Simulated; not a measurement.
**Formation energy of ThS (zincblende structure)**

Method: r²SCAN, scalar-relativistic; no spin polarisation; PAW, 500 eV, Γ-centred 10×10×10 mesh, 0.05 eV Gaussian smearing; PAW files: the program's generated set soft_2.

The start was a prototype's sites filled with these elements. The Crystallography Open Database lists the compound in space group Fm-3m (rock salt), so this is a trial structure.

It takes space group F-43m (No. 216, cubic). Conventional cell: a = 6.374 Å, b = 6.374 Å, c = 6.374 Å, α = 90.00°, β = 90.00°, γ = 90.00°. Around Th (site symmetry -43m) lie 4 S at 2.76 Å. Around S (site symmetry -43m) lie 4 Th at 2.76 Å. (Shells end 15 % past the nearest neighbour.)

The elements were computed in their standard states with the same datasets, cutoff and functional (metals past bismuth relaxed, though not below 94.5 % of their measured volumes, the rest of the way estimated from pressure and bulk modulus). Total energies depend on the potentials used, so only differences within one code and one set of settings carry meaning.

Energy of the relaxed cell (2 atoms, smearing extrapolated to zero): -14152.983 eV. Elements, in eV/atom: Th -13244.567, S -905.816.

Q: What is the formation energy?

A: [-14152.983 − (1 × -13244.567 + 1 × -905.816)] / 2 = -1.30 eV/atom, or -125 kJ per mole of atoms.

The value is for 0 K, without zero-point energy. Uncorrected semilocal values for oxides, chalcogenides and halides often miss by tenths of an eV an atom. A negative value shows stability against the elements alone, not against other compounds or structures.

Spin–orbit coupling, which matters for such heavy elements, is left out.

Run times: 6 of the runs behind this (r2SCAN single point; inputs of 2 atoms) took 5.1 to 26 s of wall time each (median 5.9 s), on 2 threads (processor not recorded). The program was a development build.
